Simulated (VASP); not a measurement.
# Pd (an interface model) in VASP: further runs

The runs below take Pd (an interface model) through relaxation of cell and atoms, single point, with PBEsol.

All numbers are computed with VASP 6.6.1; they aren't measurements. Logs are shortened: lines on timing, memory, paths and dates and some standing lists are left out, and cuts for length are marked.

## Step 1: The structure

The cell holds a interface, 12 atoms: a = 2.738 Å, b = 2.738 Å, c = 26.828 Å, α = 90.00°, β = 90.00°, γ = 120.00°.

The cell was built by a generator and needn't be a form met in nature.

## Step 2: Relaxation of cell and atoms, PBEsol

Contents of INCAR:

```
PREC = Accurate ; ENCUT = 520
EDIFF = 1E-7 ; ISMEAR = 1
SIGMA = 0.1 ; LREAL = False
LASPH = True ; NELM = 120
ALGO = Normal ; ISIF = 3
LWAVE = False ; LCHARG = False
GGA = PS ; IBRION = 2
NSW = 90 ; EDIFFG = -0.01
LATTICE_CONSTRAINTS = .FALSE. .FALSE. .TRUE. ; KPAR = 4
```

Contents of KPOINTS:

```
regular mesh
0
Gamma
  19 19 3
```

Contents of POSCAR:

```
Pd
1.0
    2.7381720000      0.0000000000      0.0000000000
   -1.3690860500      2.3713265700      0.0000000000
    0.0000000000      0.0000000000     26.8284975300
Pd
12
Direct
    0.0000000000      0.0000000000      0.0000000000
    0.3333330000      0.6666670000      0.0833333300
    0.6666670000      0.3333330000      0.1666666600
    0.0000000000      0.0000000000      0.2499999900
    0.3333330000      0.6666670000      0.3333333200
    0.6666670000      0.3333330000      0.4166666500
    0.0000000000      0.0000000000      0.4999999800
    0.6666670000      0.3333330000      0.5833333100
    0.3333330000      0.6666670000      0.6666666400
    0.0000000000      0.0000000000      0.7499999700
    0.6666670000      0.3333330000      0.8333333000
    0.3333330000      0.6666670000      0.9166666300
```

Potentials or basis: VASP PAW PBE potentials, release 64 (Pd).

On the command line:

```sh
> cat potpaw_PBE.64/Pd/POTCAR > POTCAR
> mpirun -np 4 vasp_std > vasp.out
```

OUTCAR:

```text
PREC = Accurate
   ENCUT = 520
   EDIFF = 1E-7
   ISMEAR = 1
   LREAL = False
   LASPH = True
   NELM = 120
   ISIF = 3
   GGA = PS
   IBRION = 2
   NSW = 90
   EDIFFG = -0.01

 ion  position               nearest neighbor table
   1  0.000  0.000  0.000-   2 2.74  12 2.74   2 2.74   2 2.74  12 2.74  12 2.74
   2  0.333  0.667  0.083-   3 2.74   1 2.74   3 2.74   1 2.74   1 2.74   3 2.74
   3  0.667  0.333  0.167-   2 2.74   4 2.74   2 2.74   4 2.74   4 2.74   2 2.74
   4  0.000  0.000  0.250-   3 2.74   5 2.74   3 2.74   5 2.74   3 2.74   5 2.74
   5  0.333  0.667  0.333-   6 2.74   4 2.74   6 2.74   4 2.74   4 2.74   6 2.74
   6  0.667  0.333  0.417-   5 2.74   7 2.74   5 2.74   7 2.74   7 2.74   5 2.74
   7  0.000  0.000  0.500-   6 2.74   8 2.74   6 2.74   8 2.74   6 2.74   8 2.74
   8  0.667  0.333  0.583-   9 2.74   7 2.74   9 2.74   7 2.74   7 2.74   9 2.74
   9  0.333  0.667  0.667-   8 2.74  10 2.74   8 2.74  10 2.74  10 2.74   8 2.74
  10  0.000  0.000  0.750-   9 2.74  11 2.74   9 2.74  11 2.74   9 2.74  11 2.74
  11  0.667  0.333  0.833-  12 2.74  10 2.74  12 2.74  10 2.74  10 2.74  12 2.74
  12  0.333  0.667  0.917-  11 2.74  11 2.74   1 2.74   1 2.74   1 2.74  11 2.74

  LATTYP: Found a hexagonal cell.
 ALAT       =     2.7381720000
 C/A-ratio  =     9.7979591969

  Lattice vectors:

 A1 = (   2.7381720000,   0.0000000000,   0.0000000000)
 A2 = (  -1.3690860500,   2.3713265700,   0.0000000000)
 A3 = (   0.0000000000,   0.0000000000,  26.8284975300)

Analysis of symmetry for initial positions (statically):
=====================================================================
 Subroutine PRICEL returns:
 Original cell was already a primitive cell.

 Routine SETGRP: Setting up the symmetry group for a
 hexagonal supercell.

 Subroutine GETGRP returns: Found 24 space group operations
 (whereof 12 operations were pure point group operations)
 out of a pool of 24 trial point group operations.

The static configuration has the point symmetry D_3h.
 The point group associated with its full space group is D_6h.

Analysis of symmetry for dynamics (positions and initial velocities):
=====================================================================
 Subroutine PRICEL returns:
 Original cell was already a primitive cell.

 Routine SETGRP: Setting up the symmetry group for a
 hexagonal supercell.

 Subroutine GETGRP returns: Found 24 space group operations
 (whereof 12 operations were pure point group operations)
 out of a pool of 24 trial point group operations.

The dynamic configuration has the point symmetry D_3h.
 The point group associated with its full space group is D_6h.

 Subroutine INISYM returns: Found 24 space group operations
 (whereof 12 operations are pure point group operations),
 and found     1 'primitive' translations

----------------------------------------------------------------------------------------

                                     Primitive cell

  volume of cell :     174.2001

  direct lattice vectors                    reciprocal lattice vectors
     2.738172000  0.000000000  0.000000000     0.365207153  0.210852451  0.000000000
    -1.369086050  2.371326570  0.000000000     0.000000000  0.421704886  0.000000000
     0.000000000  0.000000000 26.828497530     0.000000000  0.000000000  0.037273798

  length of vectors
     2.738172000  2.738172075 26.828497530     0.421704897  0.421704886  0.037273798

  position of ions in fractional coordinates (direct lattice)
     0.000000000  0.000000000  0.000000000
     0.333333000  0.666667000  0.083333330
     0.666667000  0.333333000  0.166666660
     0.000000000  0.000000000  0.249999990
     0.333333000  0.666667000  0.333333320
     0.666667000  0.333333000  0.416666650
     0.000000000  0.000000000  0.499999980
     0.666667000  0.333333000  0.583333310
     0.333333000  0.666667000  0.666666640
     0.000000000  0.000000000  0.749999970
     0.666667000  0.333333000  0.833333300
     0.333333000  0.666667000  0.916666630

  ion indices of the primitive-cell ions
   primitive index   ion index
                 1           1
                 2           2
                 3           3
                 4           4
                 5           5
                 6           6
                 7           7
                 8           8
                 9           9
                10          10
                11          11
                12          12

----------------------------------------------------------------------------------------

 KPOINTS: regular mesh

Automatic generation of k-mesh.
 Grid dimensions read from file:
 generate k-points for:   19   19    3

 Generating k-lattice:

  Cartesian coordinates                     Fractional coordinates (reciprocal lattice)
     0.019221429  0.011097497  0.000000000     0.052631579 -0.000000000  0.000000000
     0.000000000  0.022194994  0.000000000     0.000000000  0.052631579  0.000000000
     0.000000000  0.000000000  0.012424599     0.000000000  0.000000000  0.333333333

  Length of vectors
     0.022194995  0.022194994  0.012424599

  Shift w.r.t. Gamma in fractional coordinates (k-lattice)
     0.000000000  0.000000000  0.000000000

 Subroutine IBZKPT returns following result:
 ===========================================

 Found     80 irreducible k-points:

 Following reciprocal coordinates:
            Coordinates               Weight
  0.000000  0.000000  0.000000      1.000000
  0.052632  0.000000  0.000000      6.000000
  0.105263  0.000000  0.000000      6.000000
  0.157895  0.000000  0.000000      6.000000
  0.210526  0.000000  0.000000      6.000000
  0.263158  0.000000  0.000000      6.000000
[... 16 lines left out ...]
  0.263158  0.105263  0.000000     12.000000
  0.315789  0.105263  0.000000     12.000000
 [... further k-points ...]
   k-points           NKPTS =     80   k-points in BZ     NKDIM =     80   number of bands    NBANDS=     72
   number of dos      NEDOS =    301   number of ions     NIONS =     12
   total plane-waves  NPLWV =  80000
   dimension x,y,z NGX =    20 NGY =   20 NGZ =  200
   dimension x,y,z NGXF=    40 NGYF=   40 NGZF=  400
   ions per type =              12
   NGX,Y,Z   is equivalent  to a cutoff of  12.14, 12.14, 12.39 a.u.
   NGXF,Y,Z  is equivalent  to a cutoff of  24.29, 24.29, 24.79 a.u.
 SYSTEM =  unknown system
   PREC   = accura    normal or accurate (medium, high low for compatibility)
   ISTART =      0    job   : 0-new  1-cont  2-samecut
   ICHARG =      2    charge: 1-file 2-atom 10-const
   ISPIN  =      1    spin polarized calculation?
   LNONCOLLINEAR =      F non collinear calculations
   LSORBIT =      F    spin-orbit coupling
   LASPH  =      T    aspherical Exc in radial PAW
   ENCUT  =  520.0 eV  38.22 Ry    6.18 a.u.   5.09  5.09 49.88*2*pi/ulx,y,z
   NELM   =    120;   NELMIN=  2; NELMDL= -5     # of ELM steps
   EDIFF  = 0.1E-06   stopping-criterion for ELM
   LREAL  =      F    real-space projection
   EDIFFG = -.1E-01   stopping-criterion for IOM
   NSW    =     90    number of steps for IOM
   IBRION =      2    ionic relax: 0-MD 1-quasi-New 2-CG
   NFREE  =      1    steps in history (QN), initial steepest desc. (CG)
   ISIF   =      3    stress and relaxation
   ISYM   =      2    0-nonsym 1-usesym 2-fastsym
   POTIM  = 0.5000    time-step for ionic-motion
   TEBEG  =    0.0;   TEEND  =   0.0 temperature during run
   PSTRESS=    0.0 pullay stress
   NELECT =     120.0000    total number of electrons
   NUPDOWN=      -1.0000    fix difference up-down
   EMIN   =  10.00;   EMAX   =-10.00  energy-range for DOS
   EFERMI =   0.00;   METHOD = LEGACY
   ISMEAR =     1;   SIGMA  =   0.10  broadening in eV -4-tet -1-fermi 0-gaus
   EFERMI_NEDOS =   21; number of points for ismear=-14 and -15
   IALGO  =     38    algorithm
   IMIX   =      4    mixing-type and parameters
     AMIX     =   0.40;   BMIX     =  1.00
     AMIX_MAG =   1.60;   BMIX_MAG =  1.00
  volume/ion in A,a.u.               =      14.52        97.96
  Fermi-wavevector in a.u.,A,eV,Ry     =   1.445836  2.732234 28.442195  2.090442
  Thomas-Fermi vector in A             =   2.563973
   LORBIT       =      0    0 simple, 1 ext, 2 COOP (PROOUT), +10 PAW based schemes
   GGA     = PS    functional components
   LHFCALC =     F    Hartree Fock is set to
   AEXX    =    0.0000 exact exchange contribution
   IVDW    =     0    specifies the selected vdW correction
   LEPSILON=     F    determine dielectric tensor
   LRPA    =     F    only Hartree local field effects (RPA)
 conjugate gradient relaxation of ions
 non-spin polarized calculation
 Methfessel and Paxton  Order N= 1 SIGMA  =   0.10
  energy-cutoff  :      520.00
  volume of cell :      174.20
 maximum number of plane-waves:      4725
   NGX = 11   NGY = 11   NGZ = 99

--------------------------------------- Ionic step        1  -------------------------------------------

 number of electron     120.0000012 magnetization

 Free energy of the ion-electron system (eV)
  ---------------------------------------------------
  ext. energy  EPLUGINS =         0.00000000
  ---------------------------------------------------
  free energy    TOTEN  =       -71.44377635 eV

  energy without entropy =      -71.43927760  energy(sigma->0) =      -71.44227677

------------------------ aborting loop because EDIFF is reached ----------------------------------------

  FORCE on cell =-STRESS in cart. coord.  units (eV):
  Direction    XX          YY          ZZ          XY          YZ          ZX
  --------------------------------------------------------------------------------------
  -------------------------------------------------------------------------------------
  Total       -0.0217391     -0.0217391      0.6918962      0.0000000     -0.0000000      0.0000000
  in kB       -0.1999414     -0.1999414      6.3636027      0.0000000     -0.0000000      0.0000000
  external PRESSURE =       1.9879066 kB  Pullay stress =       0.0000000 kB
[... 215 lines left out ...]
  energy  without entropy=      -71.4411958466  energy(sigma->0) =      -71.44416279

--------------------------------------- Ionic step        6  -------------------------------------------

 number of electron     120.0000014 magnetization

 Free energy of the ion-electron system (eV)
  ---------------------------------------------------
  ext. energy  EPLUGINS =         0.00000000
  ---------------------------------------------------
  free energy    TOTEN  =       -71.44575246 eV

  energy without entropy =      -71.44132924  energy(sigma->0) =      -71.44427806

 E-fermi :   9.8639     XC(G=0): -13.4660

 val. band max:        9.8629579449   @ k =   0.4211   0.0000   0.0000
 cond. band min:       9.8642678384   @ k =   0.1053   0.0526   0.3333
 fundamental gap:      0.0013098934
 Fermi energy:         9.8639155371

 k-point     1 :       0.0000    0.0000    0.0000
  band No.  band energies     occupation
      1       2.5079      2.00000
      2       2.7534      2.00000
      3       2.7674      2.00000
      4       3.4409      2.00000
      5       3.4477      2.00000
      6       4.2145      2.00000
[... 1789 lines left out ...]
     71      15.6606      0.00000
     72      17.6709      0.00000

 [... further k-points ...]
[... 5 lines left out ...]
  --------------------------------------------------------------------------------------
  -------------------------------------------------------------------------------------
  Total       -0.3683126     -0.3683126      0.0093626      0.0000000      0.0000000     -0.0000000
  in kB       -3.3804860     -3.3804862      0.0859331      0.0000001      0.0000000     -0.0000000
  external PRESSURE =      -2.2250130 kB  Pullay stress =       0.0000000 kB
[... 27 lines left out ...]
  FREE ENERGIE OF THE ION-ELECTRON SYSTEM (eV)
  ---------------------------------------------------
  free  energy   TOTEN  =       -71.4457524636 eV

  energy  without entropy=      -71.4413292426  energy(sigma->0) =      -71.44427806

 reached required accuracy - stopping structural energy minimisation
```

Wall time 16 min (4 MPI ranks of Intel Xeon 6975P-C (Granite Rapids), shared host); peak memory 0.73 GiB.

Results:

```yaml
Free_energy: -71.4458 eV
Relaxed_volume: 14.55 Å³/atom
Relaxed_cell: a = 2.738 Å, b = 2.738 Å, c = 26.884 Å, α = 90.00°, β = 90.00°, γ = 120.00°
Space_group_after_relaxing_to_0.05_Å: P6_3/mmc (No. 194)
Energy_gained_by_relaxing: 0.2 meV/atom
Ionic_steps: 6
Pressure_after_relaxing: -0.2 GPa
Largest_force_after_relaxing: 0.008 eV/Å
Band_gap_on_the_k_mesh: none (metal or under the smearing width)
```

Forces in eV/Å, atoms in the order of the input:
```
Pd   0.000  0.000  0.000
Pd   0.000  0.000  0.000
Pd   0.000  0.000  0.008
Pd   0.000  0.000  0.000
Pd   0.000  0.000 -0.008
Pd   0.000  0.000  0.000
Pd   0.000  0.000  0.000
Pd   0.000  0.000  0.000
Pd   0.000  0.000  0.008
Pd   0.000  0.000  0.000
Pd   0.000  0.000 -0.008
Pd   0.000  0.000  0.000
```

Step by step:
| step | energy change (eV) | largest force (eV/Å) | pressure (GPa) | volume (Å³) |
| --- | --- | --- | --- | --- |
| 1 | 0.0000 | 0.0747 | 0.20 | 174.20 |
| 2 | -0.0014 | 0.0327 | -0.37 | 174.68 |
| 3 | -0.0014 | 0.0344 | -0.34 | 174.66 |
| 4 | -0.0017 | 0.0204 | -0.28 | 174.61 |
| 5 | -0.0019 | 0.0241 | -0.20 | 174.55 |
| 6 | -0.0020 | 0.0081 | -0.22 | 174.56 |

Final structure:
```xyz
12
Lattice="2.7382 0.0000 0.0000 -1.3691 2.3713 0.0000 0.0000 0.0000 26.8841" Properties=species:S:1:pos:R:3 pbc="T T T"
Pd    0.0000    0.0000    0.0000
Pd    0.0000    1.5809    2.2487
Pd    1.3691    0.7904    4.4839
Pd    0.0000    0.0000    6.7210
Pd    0.0000    1.5809    8.9582
Pd    1.3691    0.7904   11.1934
Pd   -1.3691    2.3713   13.4421
Pd    1.3691    0.7904   15.6907
Pd    0.0000    1.5809   17.9259
Pd    0.0000    0.0000   20.1631
Pd    1.3691    0.7904   22.4003
Pd    0.0000    1.5809   24.6355
```

Caveat: the PAW data sets were made with another functional, which shifts forces and pressure a little.

(Continued in part 2 of 2.)
